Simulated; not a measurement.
## LaP under compression and expansion

```cif
data_structure
_symmetry_space_group_name_H-M 'P 1'
_symmetry_Int_Tables_number 1
_cell_length_a 4.2795
_cell_length_b 4.2795
_cell_length_c 4.2795
_cell_angle_alpha 60.000
_cell_angle_beta 60.000
_cell_angle_gamma 60.000
_cell_volume 55.42
loop_
_atom_site_label
_atom_site_type_symbol
_atom_site_fract_x
_atom_site_fract_y
_atom_site_fract_z
_atom_site_occupancy
La1 La 0.00000 0.00000 0.00000 1
P1 P 0.50000 0.50000 0.50000 1
```

The runs use the primitive cell with vectors (0.000, 3.026, 3.026), (3.026, 0.000, 3.026), (3.026, 3.026, 0.000) Å, to which the k mesh refers.

The cell was built from the rocksalt type and relaxed in the same program, and has space group Fm-3m; it needn't be a known or the stable phase.

No spin–orbit coupling, which matters for the heavy atoms here.

Levels of theory: DFT, PBE, all-electron LAPW, scalar-relativistic; DFT, PBE, PAW with the program's default frozen-core files, scalar-relativistic.

For LAPW: a Γ-centred 11×11×11 k mesh, Fermi–Dirac smearing of 0.08 eV, basis error target 0.25 meV/atom, no spin polarisation. PAW takes a cutoff of 420 eV at this cell. The runs share mesh, smearing and spin set-up. Plane-wave (PAW) pressures include the program's estimate of the Pulay term.

The cell above is scaled evenly, with fractional coordinates and shape held.

```csv
V/V(cell),V (Å³/atom),"P, LAPW (GPa)","P, PAW (GPa)","free energy over the lowest listed, PAW (meV/atom)"
0.9405,26.061,5.02,5.00,24.5
0.9700,26.879,2.36,2.34,5.9
1.0000,27.710,0.02,0.01,0.0
1.0300,28.541,-1.99,-2.01,5.3
1.0600,29.373,-3.72,-3.74,20.3
```

(1) What do Birch–Murnaghan fits to the pressures give?

Results:

(1) LAPW: V0 = 27.72 Å³/atom, B0 = 72 GPa, B0′ = 3.9; PAW: V0 = 27.71 Å³/atom, B0 = 72 GPa, B0′ = 4.0.

Timing: 10 timed runs behind this (inputs of 2 atoms) needed 4.7 to 26 s of wall time each (median 12 s), on one thread of Arm Neoverse V1. Launch command: `dft run input.yaml --threads 1 --pin off --max-ram 2048MiB --backend cpu --events-out ev --progress --plain --runs-dir out`. The hosts were shared, so the times are rough. The program was a development build.
